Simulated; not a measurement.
## Two states of GdCrS2

```xyz
8
Lattice="3.7892 0.0000 0.0000 -3.7892 6.5630 0.0000 -1.8946 1.0938 6.8213" Properties=species:S:1:pos:R:3 pbc="T T T"
Cr    0.0000    0.0000    0.0000
Cr   -1.8946    3.2815    0.0000
Gd    0.0000    2.1877    3.4106
Gd   -1.8946    5.4692    3.4106
S    -1.8946    3.2815    4.8014
S    -3.7892    6.5630    4.8014
S     1.8946    1.0938    2.0198
S     0.0000    4.3753    2.0198
```

Single point with r2SCAN, with U_eff = 1.04 eV on Cr d, U_eff = 6.07 eV on Gd f (all-electron-ortho-atomic projectors). Cutoff 500 eV, PAW datasets, 6×3×6 Γ-centred k mesh, fermi-dirac filling (width 0.1 eV).

State A: Cr1 up, Cr2 up, Gd3 up, Gd4 up (collinear spin). State B: Cr1 up, Cr2 down, Gd3 up, Gd4 down (collinear spin).

Problem. Compare the two self-consistent states.

Solution. State B is lower by 18.1 meV an atom at zero smearing.

```json
{"state": "A", "free energy (meV/atom)": "17.7", "largest moment in a small sphere (μB)": "7.00", "net moment (μB/cell)": "23.99", "gap on mesh (eV)": "0.56", "pressure (GPa)": "11.5", "largest force (eV/Å)": "2.93"}
{"state": "B", "free energy (meV/atom)": "0.0", "largest moment in a small sphere (μB)": "6.97", "net moment (μB/cell)": "0.00", "gap on mesh (eV)": "1.03", "pressure (GPa)": "10.8", "largest force (eV/Å)": "2.95"}
```

Origin: a known structure type with other elements, at an estimated volume, so it need not be a known compound. Caveats: atoms or cell far from equilibrium; an odd or shifted mesh can miss the band edges, so this level's true gap may be smaller.

Cost: of two timed runs behind this (inputs of 8 atoms), the shorter needed 4.8 min of wall time and the longer 5.8 min, on 2 threads (processor not recorded). The program was a development build.
